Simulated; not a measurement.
Computed with DFT PBE, scalar-relativistic, plane waves, PAW. All cells share a 420 eV cutoff and Γ-centred k meshes spaced at most about 0.3 Å⁻¹ (about 0.25 or finer for metals, 2π included). No spin polarisation.

These are static total energies at zero pressure.

Compare these two cells of TiRu2O6, each relaxed at this level.

A.

Space group C2 (No. 5). a = 8.056 Å, b = 4.755 Å, c = 5.714 Å, α = 90.00°, β = 95.19°, γ = 90.00°
| atom | site | symmetry | x | y | z |
| --- | --- | --- | --- | --- | --- |
| Ti | 2a | 2 | 0.5000 | 0.0986 | 0.0000 |
| Ru | 4c | 1 | 0.2353 | 0.1300 | 0.2800 |
| O | 4c | 1 | 0.5307 | 0.8577 | 0.2479 |
| O | 4c | 1 | 0.8288 | 0.8608 | 0.5146 |
| O | 4c | 1 | 0.1773 | 0.8522 | 0.9959 |

B.

Space group C2/m (No. 12). a = 14.324 Å, b = 3.050 Å, c = 4.764 Å, α = 90.00°, β = 93.90°, γ = 90.00°
| atom | site | symmetry | x | y | z |
| --- | --- | --- | --- | --- | --- |
| Ti | 2c | 2/m | 0.0000 | 0.0000 | 0.5000 |
| Ru | 4i | m | 0.3447 | 0.0000 | 0.9657 |
| O | 4i | m | 0.4364 | 0.0000 | 0.6718 |
| O | 4i | m | 0.2678 | 0.5000 | 0.8134 |
| O | 4i | m | 0.0955 | 0.0000 | 0.8265 |

Question: Which form is favoured at zero pressure, and by what margin per atom?

Answer: B is lower, by 240 meV/atom. A has space group C2 (No. 5), 12.1 Å³/atom and no gap on its mesh; B has space group C2/m (No. 12), 11.5 Å³/atom and no gap. Counting O atoms around Ru and Ti (those within 1.25 times the shortest such distance or 1.15 times the sum of covalent radii), A has Ti 4, Ru 5 and B has Ti 6, Ru 6. The denser one is the lower, and pressure would at first widen the difference. Both come from invented guesses. Checks on B: imaginary modes at Γ (to 150i cm⁻¹).

Cells relaxed within their symmetry can be saddle points.
